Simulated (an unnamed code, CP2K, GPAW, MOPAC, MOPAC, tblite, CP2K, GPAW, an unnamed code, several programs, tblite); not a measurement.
# What cheap methods get right for CaS

Aim: run CaS through methods of unlike cost and see what each gets.

Computed with MOPAC, tblite, CP2K, GPAW, the unnamed code (versions at each run) (no spin polarisation, static lattice; gaps from single points on the cell relaxed beforehand with r²SCAN, unless a step's input says otherwise).

### 1 The structure to begin with

It takes space group Fm-3m (No. 225, cubic). Conventional cell: a = 5.696 Å, b = 5.696 Å, c = 5.696 Å, α = 90.00°, β = 90.00°, γ = 90.00°. Ca (site symmetry m-3m) has 6 S at 2.85 Å as nearest neighbours. S (site symmetry m-3m) is surrounded by 6 Ca at 2.85 Å.

Structure file:

```
CELL_PARAMETERS angstrom
0.00000 2.84795 2.84795
2.84795 0.00000 2.84795
2.84795 2.84795 0.00000
ATOMIC_POSITIONS crystal
Ca 0.00000 0.00000 0.00000
S 0.50000 0.50000 0.50000
```

The structure type (rocksalt) is imposed and need not be the compound's stable one.

### 2 PM6 (semi-empirical, MOPAC 23.2.5)

The gap of PM6 and PM7 is a difference of Hartree-Fock-like orbital energies, with no screening; it often comes out too large, and it hangs on the parameters.

The input, run.mop:

```
PM6 1SCF GRADIENTS AUX(PRECISION=6) THREADS=1
crystal as a cluster of 2x2x2 conventional cells

Ca 5.695890 1 0.000000 1 0.000000 1
S 8.543835 1 2.847945 1 2.847945 1
Ca 8.543835 1 2.847945 1 0.000000 1
S 0.000000 1 5.695890 1 2.847945 1
Ca 8.543835 1 0.000000 1 2.847945 1
S 0.000000 1 2.847945 1 5.695890 1
Ca 0.000000 1 0.000000 1 0.000000 1
S 2.847945 1 2.847945 1 2.847945 1
Ca 2.847945 1 2.847945 1 0.000000 1
S 5.695890 1 5.695890 1 2.847945 1
Ca 5.695890 1 5.695890 1 0.000000 1
S 8.543835 1 8.543835 1 2.847945 1
Ca 8.543835 1 8.543835 1 0.000000 1
S 0.000000 1 0.000000 1 2.847945 1
Ca 2.847945 1 0.000000 1 2.847945 1
S 5.695890 1 2.847945 1 5.695890 1
Ca 5.695890 1 2.847945 1 2.847945 1
S 8.543835 1 5.695890 1 5.695890 1
Ca 8.543835 1 5.695890 1 2.847945 1
S 0.000000 1 8.543835 1 5.695890 1
Ca 5.695890 1 0.000000 1 5.695890 1
S 8.543835 1 2.847945 1 8.543835 1
Ca 8.543835 1 2.847945 1 5.695890 1
S 0.000000 1 5.695890 1 8.543835 1
Ca 8.543835 1 0.000000 1 8.543835 1
S 0.000000 1 2.847945 1 0.000000 1
Ca 0.000000 1 5.695890 1 0.000000 1
S 2.847945 1 8.543835 1 2.847945 1
Ca 2.847945 1 8.543835 1 0.000000 1
S 5.695890 1 0.000000 1 2.847945 1
Ca 0.000000 1 2.847945 1 2.847945 1
S 2.847945 1 5.695890 1 5.695890 1
Ca 2.847945 1 5.695890 1 2.847945 1
S 5.695890 1 8.543835 1 5.695890 1
Ca 5.695890 1 8.543835 1 2.847945 1
S 8.543835 1 0.000000 1 5.695890 1
Ca 0.000000 1 0.000000 1 5.695890 1
S 2.847945 1 2.847945 1 8.543835 1
Ca 2.847945 1 2.847945 1 5.695890 1
S 5.695890 1 5.695890 1 8.543835 1
Ca 5.695890 1 5.695890 1 5.695890 1
S 8.543835 1 8.543835 1 8.543835 1
Ca 8.543835 1 8.543835 1 5.695890 1
S 0.000000 1 0.000000 1 8.543835 1
Ca 2.847945 1 0.000000 1 8.543835 1
S 5.695890 1 2.847945 1 0.000000 1
Ca 5.695890 1 2.847945 1 8.543835 1
S 8.543835 1 5.695890 1 0.000000 1
Ca 8.543835 1 5.695890 1 8.543835 1
S 0.000000 1 8.543835 1 0.000000 1
Ca 0.000000 1 8.543835 1 2.847945 1
S 2.847945 1 0.000000 1 5.695890 1
Ca 0.000000 1 5.695890 1 5.695890 1
S 2.847945 1 8.543835 1 8.543835 1
Ca 2.847945 1 8.543835 1 5.695890 1
S 5.695890 1 0.000000 1 8.543835 1
Ca 0.000000 1 2.847945 1 8.543835 1
S 2.847945 1 5.695890 1 0.000000 1
Ca 2.847945 1 5.695890 1 8.543835 1
S 5.695890 1 8.543835 1 0.000000 1
Ca 5.695890 1 8.543835 1 8.543835 1
S 8.543835 1 0.000000 1 0.000000 1
Ca 0.000000 1 8.543835 1 8.543835 1
S 2.847945 1 0.000000 1 0.000000 1
Tv 11.391780 1 0.000000 1 0.000000 1
Tv 0.000000 1 11.391780 1 0.000000 1
Tv 0.000000 1 0.000000 1 11.391780 1
```

Run with:

```
$ mopac run.mop
```

The program printed (excerpt; [...] marks lines left out):

```text
[...]
           Empirical Formula: Ca32 S32  =    64 atoms
[...]
     SCF FIELD WAS ACHIEVED
[...]
                                                       MOPAC v23.2.5 Linux
          FINAL HEAT OF FORMATION =       2690.79662 KCAL/MOL =   11258.29306 KJ/MOL
          H.o.F. per unit cell    =         84.08739 KCAL, for 32 unit cells, unit cell = Ca1 S1
          GRADIENT NORM           =        463.02646          =       57.87831 PER ATOM
          IONIZATION POTENTIAL    =          3.883012 EV
          HOMO LUMO ENERGIES (EV) =         -3.883  2.159
          NO. OF FILLED LEVELS    =        128
          MOLECULAR WEIGHT        =       2308.4800         POINT GROUP:  Td
          VOLUME OF UNIT CELL     =       1478.341 CUBIC ANGSTROMS
          DENSITY                 =          2.593 GRAMS/CC
                              A   =         11.392 ANGSTROMS
                              B   =         11.392 ANGSTROMS
                              C   =         11.392 ANGSTROMS
[...]
                             CARTESIAN COORDINATES
   1   Ca        5.695890000     0.000000000     0.000000000
   2    S        8.543835000     2.847945000     2.847945000
   3   Ca        8.543835000     2.847945000     0.000000000
   4    S        0.000000000     5.695890000     2.847945000
   5   Ca        8.543835000     0.000000000     2.847945000
   6    S        0.000000000     2.847945000     5.695890000
   7   Ca        0.000000000     0.000000000     0.000000000
   8    S        2.847945000     2.847945000     2.847945000
   9   Ca        2.847945000     2.847945000     0.000000000
  10    S        5.695890000     5.695890000     2.847945000
  11   Ca        5.695890000     5.695890000     0.000000000
  12    S        8.543835000     8.543835000     2.847945000
  13   Ca        8.543835000     8.543835000     0.000000000
[...]
              NET ATOMIC CHARGES AND DIPOLE CONTRIBUTIONS
  ATOM NO.   TYPE          CHARGE      No. of ELECS.   s-Pop       p-Pop       d-Pop
    1         Ca           1.384567        0.6154     0.34371     0.27172
    2          S          -1.382700        7.3827     1.96140     5.42004     0.00126
    3         Ca           1.384667        0.6153     0.34363     0.27170
    4          S          -1.383873        7.3839     1.96141     5.42120     0.00126
    5         Ca           1.384668        0.6153     0.34363     0.27170
    6          S          -1.383876        7.3839     1.96141     5.42121     0.00126
    7         Ca           1.384536        0.6155     0.34370     0.27177
    8          S          -1.383953        7.3840     1.96141     5.42129     0.00126
    9         Ca           1.384573        0.6154     0.34371     0.27172
   10          S          -1.382657        7.3827     1.96141     5.41999     0.00126
   11         Ca           1.384604        0.6154     0.34373     0.27166
   12          S          -1.383954        7.3840     1.96141     5.42129     0.00126
[...]
 * JOB ENDED NORMALLY *
[...]
```

Gap 6.04 eV. The 64 atoms of the cluster fold only a few k-points onto the zone centre, so gap and energy may not be converged in the cluster's size. The energy is far off (a heat of formation of +42 kcal/mol an atom): the parameters don't suit this compound.

### 3 GFN1-xTB (tight binding, tblite 0.8.0)

The input, run.py:

```python
import json
from ase import Atoms
from ase.build import make_supercell
from ase.units import Bohr, GPa, Hartree
from tblite.interface import Calculator

atoms = Atoms(['Ca', 'S'],
              cell=[[-0.0, 2.847945, 2.847945], [2.847945, 0.0, 2.847945], [2.847945, 2.847945, 0.0]],
              scaled_positions=[[-0.0, 0.0, 0.0], [0.5, 0.5, 0.5]],
              pbc=True)
cluster = make_supercell(atoms, [[-2, 2, 2], [2, -2, 2], [2, 2, -2]])
calc = Calculator('GFN1-xTB', cluster.numbers, cluster.positions / Bohr, lattice=cluster.cell[:] / Bohr, periodic=cluster.pbc)
calc.set('temperature', 0.02 / Hartree)
calc.set('max-iter', 150)
res = calc.singlepoint()
levels = res.get('orbital-energies') * Hartree
nv = round(res.get('orbital-occupations').sum() / 2)
cells = len(cluster) // len(atoms)
out = {'energy_per_cell': res.get('energy') * Hartree / cells, 'homo': levels[nv - 1], 'lumo': levels[nv],
       'stress': (-res.get('virial') * Hartree / cluster.get_volume() / GPa).tolist(), 'charges': res.get('charges')[:len(atoms)].tolist(), 'electrons': 2 * nv / cells}
json.dump(out, open('results.json', 'w'))
for key, value in out.items():
    print(key, value)
```

Run with:

```
$ python run.py
```

The program printed:

```text
------------------------------------------------------------
  cycle        total energy    energy error   density error
------------------------------------------------------------
      1     -111.7750931583  -1.1142401E+02   9.2386138E-01
      2      309.9980848788   4.2177318E+02   2.5579566E+00
      3     -140.7955882848  -4.5079367E+02   3.8317157E-01
      4     -129.4458446451   1.1349744E+01   4.4547959E-01
      5     -141.4791245583  -1.2033280E+01   4.9417304E-02
      6     -141.3142596596   1.6486490E-01   5.7157107E-02
      7     -141.3504544003  -3.6194741E-02   5.0285396E-02
      8     -141.4660655583  -1.1561116E-01   1.8913020E-02
      9     -141.4807537520  -1.4688194E-02   5.0617858E-03
     10     -141.4815480117  -7.9425963E-04   2.3622769E-03
     11     -141.4817271374  -1.7912574E-04   9.3621628E-04
     12     -141.4817627201  -3.5582645E-05   9.3156953E-05
     13     -141.4817629023  -1.8228289E-07   5.2922591E-05
     14     -141.4817629908  -8.8470415E-08   1.5665314E-06
------------------------------------------------------------

energy_per_cell -120.30983962971867
homo -14.777029455217196
lumo -14.777029455217166
stress [[-9.726369471024128, 8.815541991400647e-13, 3.5171197818228415e-12], [8.815712298301576e-13, -9.726369471023364, -3.3635266133771604e-12], [3.517102874549591e-12, -3.3635926900004084e-12, -9.726369471024405]]
charges [0.076803522720571, -0.07668220774351239]
electrons 8.0
```

No gap; pressure -9.7 GPa. The 64 atoms of the cluster fold only a few k-points onto the zone centre, so gap and energy may not be converged in the cluster's size.

Further single points at scaled volumes (the reference cell, shape and fractional coordinates held; logs not shown):

```csv
volume (Å³/atom),"energy (meV/atom, from the lowest)"
20.33,0.0
21.71,57.7
23.10,134.8
24.49,224.2
25.87,321.1
```

The lowest point lies at the end of the range, so no fit is made.

### 4 GFN2-xTB (tight binding, tblite 0.8.0)

The input, run.py:

```python
import json
from ase import Atoms
from ase.build import make_supercell
from ase.units import Bohr, GPa, Hartree
from tblite.interface import Calculator

atoms = Atoms(['Ca', 'S'],
              cell=[[-0.0, 2.847945, 2.847945], [2.847945, 0.0, 2.847945], [2.847945, 2.847945, 0.0]],
              scaled_positions=[[-0.0, 0.0, 0.0], [0.5, 0.5, 0.5]],
              pbc=True)
cluster = make_supercell(atoms, [[-2, 2, 2], [2, -2, 2], [2, 2, -2]])
calc = Calculator('GFN2-xTB', cluster.numbers, cluster.positions / Bohr, lattice=cluster.cell[:] / Bohr, periodic=cluster.pbc)
calc.set('temperature', 0.02 / Hartree)
calc.set('max-iter', 150)
res = calc.singlepoint()
levels = res.get('orbital-energies') * Hartree
nv = round(res.get('orbital-occupations').sum() / 2)
cells = len(cluster) // len(atoms)
out = {'energy_per_cell': res.get('energy') * Hartree / cells, 'homo': levels[nv - 1], 'lumo': levels[nv],
       'stress': (-res.get('virial') * Hartree / cluster.get_volume() / GPa).tolist(), 'charges': res.get('charges')[:len(atoms)].tolist(), 'electrons': 2 * nv / cells}
json.dump(out, open('results.json', 'w'))
for key, value in out.items():
    print(key, value)
```

Run with:

```
$ python run.py
```

The program printed:

```text
------------------------------------------------------------
  cycle        total energy    energy error   density error
------------------------------------------------------------
      1     -108.3533974489  -1.0851500E+02   5.3751773E-01
      2     -119.2734720082  -1.0920075E+01   2.0861378E-01
      3     -118.8543667236   4.1910528E-01   2.0330263E-01
      4     -120.7609611408  -1.9065944E+00   1.3287655E-01
      5     -120.4260379300   3.3492321E-01   1.4813668E-01
      6     -122.1582060425  -1.7321681E+00   3.6950690E-02
      7     -122.2767018809  -1.1849584E-01   4.8305356E-03
      8     -122.2784131528  -1.7112719E-03   2.4265435E-03
      9     -122.2788886292  -4.7547639E-04   3.5112240E-04
     10     -122.2786537244   2.3490480E-04   1.6176846E-03
     11     -122.2788045575  -1.5083311E-04   9.8886166E-04
     12     -122.2788907438  -8.6186312E-05   8.5165137E-05
     13     -122.2788908169  -7.3065536E-08   8.0797646E-05
     14     -122.2788911963  -3.7939338E-07   4.9235423E-05
     15     -122.2788914153  -2.1905622E-07   1.2595417E-06
------------------------------------------------------------

energy_per_cell -103.98056615417929
homo -11.145156453489017
lumo -10.485237361867451
stress [[1.4030142812341717, -4.901616033743377e-12, -2.987757708936321e-12], [-4.90159317668273e-12, 1.403014281233092, 1.5612611555896736e-12], [-2.987754594530412e-12, 1.5612078642941785e-12, 1.4030142812326225]]
charges [0.6935806339112336, -0.6935796436138508]
electrons 8.0
```

Gap 0.66 eV; pressure 1.4 GPa. The 64 atoms of the cluster fold only a few k-points onto the zone centre, so gap and energy may not be converged in the cluster's size.

Further single points at scaled volumes (the reference cell, shape and fractional coordinates held; logs not shown):

```
volume (Å³/atom)  energy (meV/atom, from the lowest)
           20.33                                70.8
           21.71                                26.4
           23.10                                 4.7
           24.49                                 0.0
           25.87                                 8.1
```

A third-order Birch-Murnaghan fit gives V₀ = 24.24 Å³ an atom and B₀ = 27 GPa, with shape and fractional coordinates held.

### 5 PBE/DZVP (small basis, CP2K 2026.2)

A small atomic basis brings errors of its own in gap and pressure, and the grid adds noise to the pressure.

The input, run.inp:

```
&GLOBAL
 PROJECT run
 RUN_TYPE ENERGY_FORCE
 PRINT_LEVEL LOW
&END GLOBAL
&FORCE_EVAL
 METHOD QS
 STRESS_TENSOR ANALYTICAL
 &DFT
  BASIS_SET_FILE_NAME BASIS_MOLOPT
  POTENTIAL_FILE_NAME GTH_POTENTIALS
  &QS
   EXTRAPOLATION USE_GUESS
  &END QS
  &MGRID
   CUTOFF 500
   REL_CUTOFF 50
  &END MGRID
  &XC
   &XC_FUNCTIONAL PBE
   &END XC_FUNCTIONAL
  &END XC
  &KPOINTS
   SCHEME MONKHORST-PACK 5 5 5
   SYMMETRY F
   FULL_GRID F
  &END KPOINTS
  &SCF
   ADDED_MOS 8
   EPS_SCF 1e-6
   MAX_SCF 80
   &DIAGONALIZATION
   &END DIAGONALIZATION
   &MIXING
    METHOD BROYDEN_MIXING
    ALPHA 0.3
   &END MIXING
   &SMEAR
    METHOD FERMI_DIRAC
    ELECTRONIC_TEMPERATURE [K] 232
   &END SMEAR
   &PRINT
    &ITERATION_INFO
    &END ITERATION_INFO
   &END PRINT
  &END SCF
  &PRINT
   &BAND_STRUCTURE
    FILE_NAME bands.bs
    ADDED_MOS 6
    &KPOINT_SET
     UNITS B_VECTOR
     SPECIAL_POINT 0.00000000 0.00000000 0.00000000
     NPOINTS 0
    &END KPOINT_SET
    &KPOINT_SET
     UNITS B_VECTOR
     SPECIAL_POINT 0.50000000 0.00000000 0.50000000
     NPOINTS 0
    &END KPOINT_SET
    &KPOINT_SET
     UNITS B_VECTOR
     SPECIAL_POINT 0.62500000 0.25000000 0.62500000
     NPOINTS 0
    &END KPOINT_SET
    &KPOINT_SET
     UNITS B_VECTOR
     SPECIAL_POINT 0.37500000 0.37500000 0.75000000
     NPOINTS 0
    &END KPOINT_SET
    &KPOINT_SET
     UNITS B_VECTOR
     SPECIAL_POINT 0.50000000 0.50000000 0.50000000
     NPOINTS 0
    &END KPOINT_SET
    &KPOINT_SET
     UNITS B_VECTOR
     SPECIAL_POINT 0.50000000 0.25000000 0.75000000
     NPOINTS 0
    &END KPOINT_SET
    &KPOINT_SET
     UNITS B_VECTOR
     SPECIAL_POINT 0.00000000 0.50000000 0.50000000
     NPOINTS 0
    &END KPOINT_SET
    &KPOINT_SET
     UNITS B_VECTOR
     SPECIAL_POINT 0.25000000 0.00000000 0.00000000
     NPOINTS 0
    &END KPOINT_SET
    &KPOINT_SET
     UNITS B_VECTOR
     SPECIAL_POINT 0.00000000 0.25000000 0.00000000
     NPOINTS 0
    &END KPOINT_SET
    &KPOINT_SET
     UNITS B_VECTOR
     SPECIAL_POINT 0.00000000 0.00000000 0.25000000
     NPOINTS 0
    &END KPOINT_SET
    &KPOINT_SET
     UNITS B_VECTOR
     SPECIAL_POINT 0.25000000 0.25000000 0.00000000
     NPOINTS 0
    &END KPOINT_SET
    &KPOINT_SET
     UNITS B_VECTOR
     SPECIAL_POINT 0.25000000 0.00000000 0.25000000
     NPOINTS 0
    &END KPOINT_SET
    &KPOINT_SET
     UNITS B_VECTOR
     SPECIAL_POINT 0.00000000 0.25000000 0.25000000
     NPOINTS 0
    &END KPOINT_SET
    &KPOINT_SET
     UNITS B_VECTOR
     SPECIAL_POINT 0.25000000 0.25000000 0.25000000
     NPOINTS 0
    &END KPOINT_SET
   &END BAND_STRUCTURE
  &END PRINT
 &END DFT
 &SUBSYS
  &CELL
   A 4.02760259 0.00000000 0.00000000
   B 2.01380129 3.48800616 0.00000000
   C 2.01380129 1.16266872 3.28852374
  &END CELL
  &COORD
   SCALED
   Ca -0.00000000 0.00000000 0.00000000
   S 0.50000000 0.50000000 0.50000000
  &END COORD
  &KIND Ca
   BASIS_SET DZVP-MOLOPT-SR-GTH
   POTENTIAL GTH-PBE
  &END KIND
  &KIND S
   BASIS_SET DZVP-MOLOPT-SR-GTH
   POTENTIAL GTH-PBE
  &END KIND
 &END SUBSYS
 &PRINT
  &STRESS_TENSOR
  &END STRESS_TENSOR
  &FORCES
  &END FORCES
 &END PRINT
&END FORCE_EVAL
```

Run with:

```
$ cp2k.psmp -i run.inp
```

The program printed (excerpt; [...] marks lines left out):

```text
[...]
 CP2K| version string:                                       CP2K version 2026.2
[...]
                             - Atoms:                                          2
[...]
                             - Spherical basis functions:                     27
[...]
 Number of electrons:                                                         16
[...]
     1 NoMix/Diag. 0.30E+00     1.92230155       -47.2303372700 -4.72E+01
[...]
     9 Broy./Diag. 0.30E+00     0.00000058       -47.0905648671 -1.00E-04
  *** SCF run converged in     9 steps ***
[...]
  Overlap energy of the core charge distribution:               0.00000000000000
  Self energy of the core charge distribution:                -96.51155147135613
  Core Hamiltonian energy:                                     22.47052804973228
  Hartree energy:                                              34.43048689828326
  Exchange-correlation energy:                                 -7.48002834379125
  Electronic entropic energy:                                  -0.00000000000000
  Fermi energy:                                                 0.20888923377116
  Total energy:                                               -47.09056486713184
  Total energy (extrapolated to T->0):                        -47.09056486713184
[...]
 ENERGY| Total FORCE_EVAL ( QS ) energy [hartree]            -47.090560943618208
 FORCES| Atomic forces [hartree/bohr]
 FORCES|   Atom     x               y               z               |f|
 FORCES|      1  7.67301029E-15 -6.66658654E-15  2.62992009E-14   2.81951491E-14
 FORCES|      2 -7.38097395E-15  2.77992553E-15 -3.72153573E-15   8.72104298E-15
 FORCES| Sum     2.92036332E-16 -3.88666101E-15  2.25776652E-14
 FORCES| Total atomic force                                       2.29116212E-14
 STRESS| Analytical stress tensor [bar]
 STRESS|                        x                   y                   z
 STRESS|      x        1.26706513221E+04   8.13191773733E-02   5.75013530614E-02
 STRESS|      y        8.13191773733E-02   1.26705590467E+04   3.29334200018E-02
 STRESS|      z        5.75013530614E-02   3.29334200018E-02   1.26705361919E+04
 STRESS| 1/3 Trace                                             1.26705821869E+04
 STRESS| Determinant                                           2.03418154918E+12
[...]
```

Run time: 6.8 s. Hardware: 2 threads of Arm Neoverse V1, shared host; peak memory 0.28 GiB.

Gap 2.42 eV; pressure 1.3 GPa.

Further single points at scaled volumes (the reference cell, shape and fractional coordinates held; logs not shown):

| volume (Å³/atom) | energy (meV/atom, from the lowest) |
| --- | --- |
| 20.33 | 101.4 |
| 21.71 | 28.8 |
| 23.10 | 0.0 |
| 24.49 | 3.6 |
| 25.87 | 31.3 |

A third-order Birch-Murnaghan fit gives V₀ = 23.60 Å³ an atom and B₀ = 57 GPa, with shape and fractional coordinates held.

(Continued in part 2 of 2.)
